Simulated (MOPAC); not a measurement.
# PM7 on CdSe: a test of settings

Which settings matter? One reference run, then one change at a time; some changes are unwise on purpose.

Computed with MOPAC 23.2.5 (PM7, atoms fixed, no spin polarisation, unless a step's input says otherwise).

### 1 The structure to begin with

Symmetry: P6_3/mmc, No. 194, hexagonal system. Conventional cell: a = 4.019 Å, b = 4.019 Å, c = 6.659 Å, α = 90.00°, β = 90.00°, γ = 120.00°. Cd (site symmetry -3m) is surrounded by 6 Se at 2.86 Å. Se (site symmetry -6m2) has 6 Cd at 2.86 Å as nearest neighbours.

Structure file:

```
CELL_PARAMETERS angstrom
4.01935 0.00000 0.00000
-2.00968 3.48086 0.00000
0.00000 0.00000 6.65873
ATOMIC_POSITIONS crystal
Cd 0.00000 0.00000 0.00000
Cd 0.00000 0.00000 0.50000
Se 0.33333 0.66667 0.25000
Se 0.66667 0.33333 0.75000
```

The structure type (NiAs) is imposed and need not be the compound's stable one.

### 2 The reference run

The gap of PM6 and PM7 is a difference of Hartree-Fock-like orbital energies, with no screening; it often comes out too large, and it hangs on the parameters.

run.mop reads:

```
PM7 1SCF GRADIENTS AUX(PRECISION=6) THREADS=1
crystal as a cluster of 3x3x2 conventional cells

Cd 0.000000 1 0.000000 1 0.000000 1
Cd 0.000000 1 0.000000 1 3.329365 1
Se 0.000000 1 2.320573 1 1.664682 1
Se 2.009675 1 1.160287 1 4.994047 1
Cd 0.000000 1 0.000000 1 6.658730 1
Cd 0.000000 1 0.000000 1 9.988095 1
Se 0.000000 1 2.320573 1 8.323412 1
Se 2.009675 1 1.160287 1 11.652777 1
Cd -2.009675 1 3.480860 1 0.000000 1
Cd -2.009675 1 3.480860 1 3.329365 1
Se -2.009675 1 5.801433 1 1.664682 1
Se 0.000000 1 4.641146 1 4.994047 1
Cd -2.009675 1 3.480860 1 6.658730 1
Cd -2.009675 1 3.480860 1 9.988095 1
Se -2.009675 1 5.801433 1 8.323412 1
Se 0.000000 1 4.641146 1 11.652777 1
Cd -4.019350 1 6.961719 1 0.000000 1
Cd -4.019350 1 6.961719 1 3.329365 1
Se -4.019350 1 9.282292 1 1.664682 1
Se -2.009675 1 8.122006 1 4.994047 1
Cd -4.019350 1 6.961719 1 6.658730 1
Cd -4.019350 1 6.961719 1 9.988095 1
Se -4.019350 1 9.282292 1 8.323412 1
Se -2.009675 1 8.122006 1 11.652777 1
Cd 4.019350 1 -0.000000 1 0.000000 1
Cd 4.019350 1 -0.000000 1 3.329365 1
Se 4.019350 1 2.320573 1 1.664682 1
Se 6.029026 1 1.160287 1 4.994047 1
Cd 4.019350 1 -0.000000 1 6.658730 1
Cd 4.019350 1 -0.000000 1 9.988095 1
Se 4.019350 1 2.320573 1 8.323412 1
Se 6.029026 1 1.160287 1 11.652777 1
Cd 2.009675 1 3.480860 1 0.000000 1
Cd 2.009675 1 3.480860 1 3.329365 1
Se 2.009675 1 5.801433 1 1.664682 1
Se 4.019350 1 4.641146 1 4.994047 1
Cd 2.009675 1 3.480860 1 6.658730 1
Cd 2.009675 1 3.480860 1 9.988095 1
Se 2.009675 1 5.801433 1 8.323412 1
Se 4.019350 1 4.641146 1 11.652777 1
Cd 0.000000 1 6.961719 1 0.000000 1
Cd 0.000000 1 6.961719 1 3.329365 1
Se 0.000000 1 9.282292 1 1.664682 1
Se 2.009675 1 8.122006 1 4.994047 1
Cd 0.000000 1 6.961719 1 6.658730 1
Cd 0.000000 1 6.961719 1 9.988095 1
Se 0.000000 1 9.282292 1 8.323412 1
Se 2.009675 1 8.122006 1 11.652777 1
Cd 8.038701 1 -0.000000 1 0.000000 1
Cd 8.038701 1 -0.000000 1 3.329365 1
Se 8.038701 1 2.320573 1 1.664682 1
Se 10.048376 1 1.160287 1 4.994047 1
Cd 8.038701 1 -0.000000 1 6.658730 1
Cd 8.038701 1 -0.000000 1 9.988095 1
Se 8.038701 1 2.320573 1 8.323412 1
Se 10.048376 1 1.160287 1 11.652777 1
Cd 6.029026 1 3.480860 1 0.000000 1
Cd 6.029026 1 3.480860 1 3.329365 1
Se 6.029026 1 5.801433 1 1.664682 1
Se 8.038701 1 4.641146 1 4.994047 1
Cd 6.029026 1 3.480860 1 6.658730 1
Cd 6.029026 1 3.480860 1 9.988095 1
Se 6.029026 1 5.801433 1 8.323412 1
Se 8.038701 1 4.641146 1 11.652777 1
Cd 4.019350 1 6.961719 1 0.000000 1
Cd 4.019350 1 6.961719 1 3.329365 1
Se 4.019350 1 9.282292 1 1.664682 1
Se 6.029026 1 8.122006 1 4.994047 1
Cd 4.019350 1 6.961719 1 6.658730 1
Cd 4.019350 1 6.961719 1 9.988095 1
Se 4.019350 1 9.282292 1 8.323412 1
Se 6.029026 1 8.122006 1 11.652777 1
Tv 12.058051 1 -0.000000 1 0.000000 1
Tv -6.029026 1 10.442579 1 0.000000 1
Tv 0.000000 1 0.000000 1 13.317460 1
```

Command:

```bash
> mopac run.mop
```

Standard output, cut to the lines that bear on the results:

```text
[...]
           Empirical Formula: Cd36 Se36  =    72 atoms
[...]
     SCF FIELD WAS ACHIEVED
[...]
                                                       MOPAC v23.2.5 Linux
          FINAL HEAT OF FORMATION =      -1471.69654 KCAL/MOL =   -6157.57833 KJ/MOL
          H.o.F. per unit cell    =        -40.88046 KCAL, for 36 unit cells, unit cell = Cd1 Se1
          GRADIENT NORM           =        927.87474          =       109.35109 PER ATOM
          IONIZATION POTENTIAL    =          9.261559 EV
          HOMO LUMO ENERGIES (EV) =         -9.262 -5.776
          NO. OF FILLED LEVELS    =        144
          MOLECULAR WEIGHT        =       6889.3200         POINT GROUP:  C1
          VOLUME OF UNIT CELL     =       1676.897 CUBIC ANGSTROMS
          DENSITY                 =          6.822 GRAMS/CC
                              A   =         12.058 ANGSTROMS
                              B   =         12.058 ANGSTROMS
                              C   =         13.317 ANGSTROMS
[...]
                             CARTESIAN COORDINATES
   1   Cd        0.000000000     0.000000000     0.000000000
   2   Cd        0.000000000     0.000000000     3.329365000
   3   Se        0.000000000     2.320573000     1.664682000
   4   Se        2.009675000     1.160287000     4.994047000
   5   Cd        0.000000000     0.000000000     6.658730000
   6   Cd        0.000000000     0.000000000     9.988095000
   7   Se        0.000000000     2.320573000     8.323412000
   8   Se        2.009675000     1.160287000    11.652777000
   9   Cd       -2.009675000     3.480860000     0.000000000
  10   Cd       -2.009675000     3.480860000     3.329365000
  11   Se       -2.009675000     5.801433000     1.664682000
  12   Se        0.000000000     4.641146000     4.994047000
  13   Cd       -2.009675000     3.480860000     6.658730000
[...]
              NET ATOMIC CHARGES AND DIPOLE CONTRIBUTIONS
  ATOM NO.   TYPE          CHARGE      No. of ELECS.   s-Pop       p-Pop
    1         Cd           0.433627        1.5664     0.53091     1.03546
    2         Cd           0.433626        1.5664     0.53092     1.03546
    3         Se          -0.433626        6.4336     1.87519     4.55843
    4         Se          -0.433602        6.4336     1.87520     4.55841
    5         Cd           0.433627        1.5664     0.53092     1.03546
    6         Cd           0.433628        1.5664     0.53091     1.03546
    7         Se          -0.433627        6.4336     1.87519     4.55843
    8         Se          -0.433603        6.4336     1.87519     4.55841
    9         Cd           0.433606        1.5664     0.53092     1.03547
   10         Cd           0.433605        1.5664     0.53092     1.03547
   11         Se          -0.433574        6.4336     1.87520     4.55838
   12         Se          -0.433574        6.4336     1.87520     4.55838
[...]
 * JOB ENDED NORMALLY *
[...]
```

It took 2.9 s on 1 thread of Arm Neoverse V2, shared host; peak memory 0.025 GiB.

Gap 3.49 eV. The 72 atoms of the cluster fold only a few k-points onto the zone centre, so gap and energy may not be converged in the cluster's size.

### 3 Change: method = AM1

run.mop, as its differences from that of step 2:

```diff
@@ -1,2 +1,2 @@
-PM7 1SCF GRADIENTS AUX(PRECISION=6) THREADS=1
+AM1 1SCF GRADIENTS AUX(PRECISION=6) THREADS=1
 crystal as a cluster of 3x3x2 conventional cells
```

Command:

```bash
> mopac run.mop
```

Standard output:

```text
[... start of the log left out ...]
    64        Se          8.0387      4.6411     11.6528
    65        Cd          4.0194      6.9617      0.0000
    66        Cd          4.0194      6.9617      3.3294
    67        Se          4.0194      9.2823      1.6647
    68        Se          6.0290      8.1220      4.9940
    69        Cd          4.0194      6.9617      6.6587
    70        Cd          4.0194      6.9617      9.9881
    71        Se          4.0194      9.2823      8.3234
    72        Se          6.0290      8.1220     11.6528

 Se: (AM1): J. J. P. STEWART, J. MOL. MOD., 10, 155-164 (2004)
 DATA ARE NOT AVAILABLE FOR ELEMENT NO. 48

          SOME ELEMENTS HAVE BEEN SPECIFIED FOR WHICH
          NO PARAMETERS ARE AVAILABLE.  CALCULATION STOPPED.

          Parameters for some elements are missing

           Empirical Formula: Cd36 Se36  =    72 atoms

 ******************************************************************************
 *                                                                            *
 *     Error and normal termination messages reported in this calculation     *
 *                                                                            *
 * Parameters for some elements are missing                                   *
 * JOB ENDED NORMALLY                                                         *
 *                                                                            *
 ******************************************************************************

 TOTAL JOB TIME:             0.01 SECONDS

 == MOPAC DONE ==
```

It took 0.04 s on 1 thread of Arm Neoverse V2, shared host; peak memory 0.015 GiB.

The program refused the job: «Parameters for some elements are missing».

### 4 Change: method = MNDO

run.mop, as its differences from that of step 3:

```diff
@@ -1,2 +1,2 @@
-AM1 1SCF GRADIENTS AUX(PRECISION=6) THREADS=1
+MNDO 1SCF GRADIENTS AUX(PRECISION=6) THREADS=1
 crystal as a cluster of 3x3x2 conventional cells
```

Command:

```bash
> mopac run.mop
```

Standard output:

```text
[... start of the log left out ...]
    64        Se          8.0387      4.6411     11.6528
    65        Cd          4.0194      6.9617      0.0000
    66        Cd          4.0194      6.9617      3.3294
    67        Se          4.0194      9.2823      1.6647
    68        Se          6.0290      8.1220      4.9940
    69        Cd          4.0194      6.9617      6.6587
    70        Cd          4.0194      6.9617      9.9881
    71        Se          4.0194      9.2823      8.3234
    72        Se          6.0290      8.1220     11.6528

 Se: (MNDO): J. J. P. STEWART, J. MOL. MOD., 10, 155-164 (2004)
 DATA ARE NOT AVAILABLE FOR ELEMENT NO. 48

          SOME ELEMENTS HAVE BEEN SPECIFIED FOR WHICH
          NO PARAMETERS ARE AVAILABLE.  CALCULATION STOPPED.

          Parameters for some elements are missing

           Empirical Formula: Cd36 Se36  =    72 atoms

 ******************************************************************************
 *                                                                            *
 *     Error and normal termination messages reported in this calculation     *
 *                                                                            *
 * Parameters for some elements are missing                                   *
 * JOB ENDED NORMALLY                                                         *
 *                                                                            *
 ******************************************************************************

 TOTAL JOB TIME:             0.00 SECONDS

 == MOPAC DONE ==
```

Run time: 0.03 s. Hardware: 1 thread of Arm Neoverse V2, shared host; peak memory 0.014 GiB.

The program refused the job: «Parameters for some elements are missing».

### 5 Change: CUTOFP = 10

run.mop, as its differences from that of step 4:

```diff
@@ -1,2 +1,2 @@
-MNDO 1SCF GRADIENTS AUX(PRECISION=6) THREADS=1
+PM7 1SCF CUTOFP=10 GRADIENTS AUX(PRECISION=6) THREADS=1
 crystal as a cluster of 3x3x2 conventional cells
```

Command:

```bash
> mopac run.mop
```

Standard output, cut to the lines that bear on the results:

```text
[...]
           Empirical Formula: Cd36 Se36  =    72 atoms
[...]
     SCF FIELD WAS ACHIEVED
[...]
                                                       MOPAC v23.2.5 Linux
          FINAL HEAT OF FORMATION =      -1477.47260 KCAL/MOL =   -6181.74538 KJ/MOL
          H.o.F. per unit cell    =        -41.04091 KCAL, for 36 unit cells, unit cell = Cd1 Se1
          GRADIENT NORM           =        925.86072          =       109.11374 PER ATOM
          IONIZATION POTENTIAL    =          9.310207 EV
          HOMO LUMO ENERGIES (EV) =         -9.310 -5.809
          NO. OF FILLED LEVELS    =        144
          MOLECULAR WEIGHT        =       6889.3200         POINT GROUP:  C1
          VOLUME OF UNIT CELL     =       1676.897 CUBIC ANGSTROMS
          DENSITY                 =          6.822 GRAMS/CC
                              A   =         12.058 ANGSTROMS
                              B   =         12.058 ANGSTROMS
                              C   =         13.317 ANGSTROMS
[...]
              NET ATOMIC CHARGES AND DIPOLE CONTRIBUTIONS
  ATOM NO.   TYPE          CHARGE      No. of ELECS.   s-Pop       p-Pop
    1         Cd           0.436790        1.5632     0.52906     1.03415
    2         Cd           0.436789        1.5632     0.52906     1.03415
    3         Se          -0.436792        6.4368     1.87537     4.56142
    4         Se          -0.436763        6.4368     1.87538     4.56139
    5         Cd           0.436789        1.5632     0.52906     1.03415
    6         Cd           0.436790        1.5632     0.52906     1.03415
    7         Se          -0.436793        6.4368     1.87537     4.56142
    8         Se          -0.436764        6.4368     1.87537     4.56139
    9         Cd           0.436768        1.5632     0.52907     1.03416
   10         Cd           0.436767        1.5632     0.52907     1.03416
   11         Se          -0.436741        6.4367     1.87538     4.56136
   12         Se          -0.436743        6.4367     1.87538     4.56137
[...]
 * JOB ENDED NORMALLY *
[...]
```

Run time: 1.7 s. Hardware: 1 thread of Arm Neoverse V2, shared host; peak memory 0.021 GiB.

Against the reference run the gap moves by +0.01 eV and the energy by -3.5 meV/atom.

### 6 Change: method = PM3

run.mop, as its differences from that of step 5:

```diff
@@ -1,2 +1,2 @@
-PM7 1SCF CUTOFP=10 GRADIENTS AUX(PRECISION=6) THREADS=1
+PM3 1SCF GRADIENTS AUX(PRECISION=6) THREADS=1
 crystal as a cluster of 3x3x2 conventional cells
```

Command:

```bash
> mopac run.mop
```

Standard output, cut to the lines that bear on the results:

```text
[...]
           Empirical Formula: Cd36 Se36  =    72 atoms
[...]
     SCF FIELD WAS ACHIEVED
[...]
                                                       MOPAC v23.2.5 Linux
          FINAL HEAT OF FORMATION =      -2627.23165 KCAL/MOL =  -10992.33720 KJ/MOL
          H.o.F. per unit cell    =        -72.97866 KCAL, for 36 unit cells, unit cell = Cd1 Se1
          GRADIENT NORM           =        320.71847          =       37.79704 PER ATOM
          IONIZATION POTENTIAL    =          9.174556 EV
          HOMO LUMO ENERGIES (EV) =         -9.175 -7.152
          NO. OF FILLED LEVELS    =        144
          MOLECULAR WEIGHT        =       6889.3200         POINT GROUP:  C1
          VOLUME OF UNIT CELL     =       1676.897 CUBIC ANGSTROMS
          DENSITY                 =          6.822 GRAMS/CC
                              A   =         12.058 ANGSTROMS
                              B   =         12.058 ANGSTROMS
                              C   =         13.317 ANGSTROMS
[...]
              NET ATOMIC CHARGES AND DIPOLE CONTRIBUTIONS
  ATOM NO.   TYPE          CHARGE      No. of ELECS.   s-Pop       p-Pop
    1         Cd           1.277769        0.7222     0.68346     0.03877
    2         Cd           1.277734        0.7223     0.68350     0.03877
    3         Se          -1.277817        7.2778     1.90063     5.37719
    4         Se          -1.277754        7.2778     1.90055     5.37721
    5         Cd           1.277773        0.7222     0.68346     0.03877
    6         Cd           1.277811        0.7222     0.68342     0.03877
    7         Se          -1.277755        7.2778     1.90039     5.37736
    8         Se          -1.277701        7.2777     1.90031     5.37739
    9         Cd           1.277726        0.7223     0.68351     0.03877
   10         Cd           1.277678        0.7223     0.68356     0.03876
   11         Se          -1.277785        7.2778     1.90071     5.37707
   12         Se          -1.277783        7.2778     1.90072     5.37706
[...]
 * JOB ENDED NORMALLY *
[...]
```

Wall time 2 s (1 thread of Arm Neoverse V2, shared host); peak memory 0.025 GiB.

Totals of another method or basis aren't compared here.

### 7 Change: method = PM8

run.mop, as its differences from that of step 6:

```diff
@@ -1,2 +1,2 @@
-PM3 1SCF GRADIENTS AUX(PRECISION=6) THREADS=1
+PM8 1SCF GRADIENTS AUX(PRECISION=6) THREADS=1
 crystal as a cluster of 3x3x2 conventional cells
```

Command:

```bash
> mopac run.mop
```

Standard output:

```text
[... start of the log left out ...]
    64        Se          8.0387      4.6411     11.6528
    65        Cd          4.0194      6.9617      0.0000
    66        Cd          4.0194      6.9617      3.3294
    67        Se          4.0194      9.2823      1.6647
    68        Se          6.0290      8.1220      4.9940
    69        Cd          4.0194      6.9617      6.6587
    70        Cd          4.0194      6.9617      9.9881
    71        Se          4.0194      9.2823      8.3234
    72        Se          6.0290      8.1220     11.6528

 DATA ARE NOT AVAILABLE FOR ELEMENT NO. 34
 DATA ARE NOT AVAILABLE FOR ELEMENT NO. 48

          SOME ELEMENTS HAVE BEEN SPECIFIED FOR WHICH
          NO PARAMETERS ARE AVAILABLE.  CALCULATION STOPPED.

          Parameters for some elements are missing

           Empirical Formula: Cd36 Se36  =    72 atoms

 ******************************************************************************
 *                                                                            *
 *     Error and normal termination messages reported in this calculation     *
 *                                                                            *
 * Parameters for some elements are missing                                   *
 * JOB ENDED NORMALLY                                                         *
 *                                                                            *
 ******************************************************************************

 TOTAL JOB TIME:             0.00 SECONDS

 == MOPAC DONE ==
```

Run time: 0.03 s. Hardware: 1 thread of Arm Neoverse V2, shared host; peak memory 0.015 GiB.

The program refused the job: «Parameters for some elements are missing».

### 8 Change: cluster = 1x1x1

run.mop reads:

```
PM7 1SCF GRADIENTS AUX(PRECISION=6) THREADS=1
crystal as a cluster of 1x1x1 conventional cells

Cd 0.000000 1 0.000000 1 0.000000 1
Cd 0.000000 1 0.000000 1 3.329365 1
Se 0.000000 1 2.320573 1 1.664682 1
Se 2.009675 1 1.160287 1 4.994047 1
Tv 4.019350 1 -0.000000 1 0.000000 1
Tv -2.009675 1 3.480860 1 0.000000 1
Tv 0.000000 1 0.000000 1 6.658730 1
```

Command:

```bash
> mopac run.mop
```

Standard output:

```text
[... start of the log left out ...]
     2        Cd          0.0000      0.0000      3.3294
     3        Se          0.0000      2.3206      1.6647
     4        Se          2.0097      1.1603      4.9940

 General Reference for PM7:
 "Optimization of Parameters for Semiempirical Methods VI: More Modifications to the
 NDDO Approximations and Re-optimization of Parameters", J. J. P. Stewart, J. Mol. Mod., 1:32, 19 (2013)

           Empirical Formula: Cd2 Se2  =     4 atoms

          Translation vector length 1:    4.019 Angstroms
          Translation vector length 2:    4.019 Angstroms
          Translation vector length 3:    6.659 Angstroms

          Distance between faces 2 and 3 is unreasonably small: 3.481 Angstroms, min: 4.000
          Distance between faces 1 and 3 is unreasonably small: 3.481 Angstroms, min: 4.000

          One or more translation vectors are unreasonably small
          To over-ride this safety check, add keyword 'GEO-OK'

 ******************************************************************************
 *                                                                            *
 *     Error and normal termination messages reported in this calculation     *
 *                                                                            *
 * One or more translation vectors are unreasonably small                     *
 * JOB ENDED NORMALLY                                                         *
 *                                                                            *
 ******************************************************************************

 TOTAL JOB TIME:             0.00 SECONDS

 == MOPAC DONE ==
```

It took 0.03 s on 1 thread of Arm Neoverse V2, shared host; peak memory 0.015 GiB.

The program refused the job.

### 9 Results

| change | ends | gap (eV) | energy (meV/atom) | pressure (GPa) | time |
| --- | --- | --- | --- | --- | --- |
| none | converged | 3.49 | 0 | – | 2.9 s |
| method = AM1 | refused | – | – | – | 0.04 s |
| method = MNDO | refused | – | – | – | 0.03 s |
| CUTOFP = 10 | converged | +0.01 | -3.5 | – | 1.7 s |
| method = PM3 | converged | -1.46 | – | – | 2 s |
| method = PM8 | refused | – | – | – | 0.03 s |
| cluster = 1x1x1 | refused | – | – | – | 0.03 s |

The first row holds values, the others changes from it. Keys are the program's: temperature in eV (tblite) or K (CP2K), cutoffs in Ry, CUTOFP in Å. CUTOFP = 10 moves the energy by -3.5 meV/atom. 4 of the 6 changes gave no result. The changed runs test settings; they are no properties of the crystal.
